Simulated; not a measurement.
**NaYSe2 (ordering on rocksalt) under strain**

NaYSe2, ordered on the rocksalt lattice (R-3m) with 4 atoms a cell, relaxed with r2SCAN. The symmetry is R-3m (No. 166, trigonal); conventional cell a = 4.133 Å, c = 20.774 Å, 25.61 Å³ an atom. Na is surrounded by 6 Se at 3.03 Å; Y is surrounded by 6 Se at 2.87 Å; Se is surrounded by 3 Y at 2.87 Å and 3 Na at 3.03 Å.

The axes x, y and z are those of this cell:
```
Na Y Se
1.0
     2.06648    1.19308    6.92478
    -2.06648    1.19308    6.92478
     0.00000   -2.38616    6.92478
Na Y Se
1 1 2
Cartesian
  2.0665 1.1931 6.9248
  0.0000 0.0000 10.3872
  0.0000 0.0000 5.0630
  0.0000 0.0000 15.7114
```

Unstrained: With PBE the valence top lies at Γ and the conduction bottom at F, 1.864 eV higher; the smallest vertical gap, at F, is 2.787 eV. The r2SCAN gap is indirect, 2.290 eV (Γ to F), below the direct gap of 3.234 eV at F. Meshes: PBE 8×8×8, r2SCAN 8×8×8. Strains are changes of length per length, and xy shears are angles. After each strain the atoms were relaxed again with r2SCAN within the symmetry that the strain leaves, so tilts or polar shifts that break it weren't tested; points keep the names that they have in the unstrained zone. No spin polarisation and no zero-point or thermal motion; the cell was built from a prototype and may be hypothetical.

Changes of the least gap in eV (an overlap counts as a negative gap):
```
                                                      strain  volume change (%)  space group     PBE  r2SCAN  energy rise, r2SCAN (meV/atom)
                                     uniaxial +0.5 % along x               +0.5         C2/m  +0.008  +0.008                             0.2
epitaxial -2.5 % in the xy plane, free normal strain +1.76 %               -3.3         R-3m  -0.228  -0.233                            10.5
                                     uniaxial -2.5 % along z               -2.5         R-3m  -0.001  +0.001                             3.1
                 xy shear, engineering strain (angle) -0.5 %                0.0          P-1  -0.014  -0.014                             0.1
```

Uniaxial +0.5 % along x, other directions held. r2SCAN: the gap goes from 2.290 to 2.298 eV (+0.008 eV); with r2SCAN the top three valence levels at Γ, grouped 2+1 from the top over 147 meV, become 1+1+1 over 142 meV. Stress change with r2SCAN, compression positive: xx -0.47, yy -0.12, zz -0.10, yz -0.03 GPa.

Epitaxial -2.5 % in the xy plane, free normal strain +1.76 %. r2SCAN: the gap goes from 2.290 to 2.057 eV (-0.233 eV); with r2SCAN the top three valence levels at Γ, grouped 2+1 from the top over 147 meV, become 2+1 over 425 meV. Stress change with r2SCAN, compression positive: xx +2.83, yy +2.83, zz +0.01 GPa.

Uniaxial -2.5 % along z, other directions held. r2SCAN: the gap goes from 2.290 to 2.291 eV (+0.001 eV); with r2SCAN the top three valence levels at Γ, grouped 2+1 from the top over 147 meV, become 2+1 over 10 meV. Stress change with r2SCAN, compression positive: xx +0.61, yy +0.61, zz +1.61 GPa.

Xy shear, engineering strain (angle) -0.5 %. r2SCAN: the gap goes from 2.290 to 2.276 eV (-0.014 eV); with r2SCAN the top three valence levels at Γ, grouped 2+1 from the top over 147 meV, become 1+1+1 over 158 meV. Stress change with r2SCAN, compression positive: xx 0.00, yy 0.00, zz +0.01, xy +0.17 GPa.

The runs are scalar-relativistic, without spin-orbit coupling.

The splittings at Γ are without spin-orbit coupling, which regroups them where it is of like size or larger.

Wall time of the runs with 4 atoms in the input: PBE single point (5 runs), 12 to 42 s each; r2SCAN single point (5 runs), 31 s to 1.9 min each. They ran on 2 threads (processor not recorded). Each time covers all that its run computed. The program was a development build.
